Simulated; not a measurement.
Theory: DFT PBE, scalar-relativistic, plane waves, PAW. Settings: cutoff 420 eV, Γ-centred meshes spaced at most about 0.3 Å⁻¹, and about 0.25 Å⁻¹ or finer for metals (2π included), Gaussian smearing. No spin polarisation.

Each guess is relaxed in cell and atoms at zero pressure, on a coarse mesh first where it starts far from rest and then on a converged one. The steps can't lower the symmetry of the start, but it can rise. Energies are static (0 K, no zero-point motion).

Two unrelaxed guesses for ZnCd₃Se₂:

A.

```xyz
6
Lattice="6.4852 0.0000 0.0000 -3.2426 5.6163 0.0000 0.0000 0.0000 3.8121" Properties=species:S:1:pos:R:3 pbc="T T T"
Zn    0.0000    0.0000    1.9060
Cd   -1.6213    2.8082    0.0000
Cd    3.2426    0.0000    0.0000
Cd    1.6213    2.8082    0.0000
Se    0.0000    3.7442    1.9060
Se    3.2426    1.8721    1.9060
```

B.

```xyz
6
Lattice="6.0327 0.0000 0.0000 -3.0163 5.2245 0.0000 0.0000 0.0000 4.6622" Properties=species:S:1:pos:R:3 pbc="T T T"
Zn    0.0000    0.0000    0.0000
Cd    3.0163    0.0000    2.3311
Cd    1.5082    2.6122    2.3311
Cd   -1.5082    2.6122    2.3311
Se    0.0000    3.4830    0.0000
Se    3.0164    1.7415    0.0000
```

Problem. Which guess leads to the lower structure, and by how much?

Solution. Both fall into one structure. A: P6/mmm at 23.1 Å³/atom → P6/mmm at 28.9 Å³/atom; B: P6/mmm at 24.5 Å³/atom → P6/mmm at 28.9 Å³/atom. Conventional cell: a = 7.093 Å, c = 3.976 Å. Zn is surrounded by 2 Zn at 3.98 Å, 12 Cd at 4.07 Å and 6 Se at 4.10 Å (long against the sum of covalent radii); Cd has 4 Se at 2.85 Å, 4 Cd at 3.55 Å, 2 Cd at 3.98 Å and 4 Zn at 4.07 Å; Se is surrounded by 6 Cd at 2.85 Å, 5 Se at 3.98–4.10 Å and 3 Zn at 4.10 Å.

```cif
data_structure
_symmetry_space_group_name_H-M 'P 1'
_symmetry_Int_Tables_number 1
_cell_length_a 7.0931
_cell_length_b 7.0931
_cell_length_c 3.9763
_cell_angle_alpha 90.000
_cell_angle_beta 90.000
_cell_angle_gamma 120.000
_cell_volume 173.25
loop_
_atom_site_label
_atom_site_type_symbol
_atom_site_fract_x
_atom_site_fract_y
_atom_site_fract_z
_atom_site_occupancy
Zn1 Zn 0.00000 0.00000 0.00000 1
Cd1 Cd 0.50000 0.00000 0.50000 1
Cd2 Cd 0.50000 0.50000 0.50000 1
Cd3 Cd 0.00000 0.50000 0.50000 1
Se1 Se 0.33333 0.66667 0.00000 1
Se2 Se 0.66667 0.33333 0.00000 1
```

Ends held by symmetry can be saddle points. This end isn't the lowest form computed: that has space group P4/mmm (No. 123) and lies 136 meV/atom below it. Zn atoms have no neighbour within bonding distance, so such a cell has in effect fallen apart. Some types were kept out of the candidates beforehand, so the set may lack a known form.
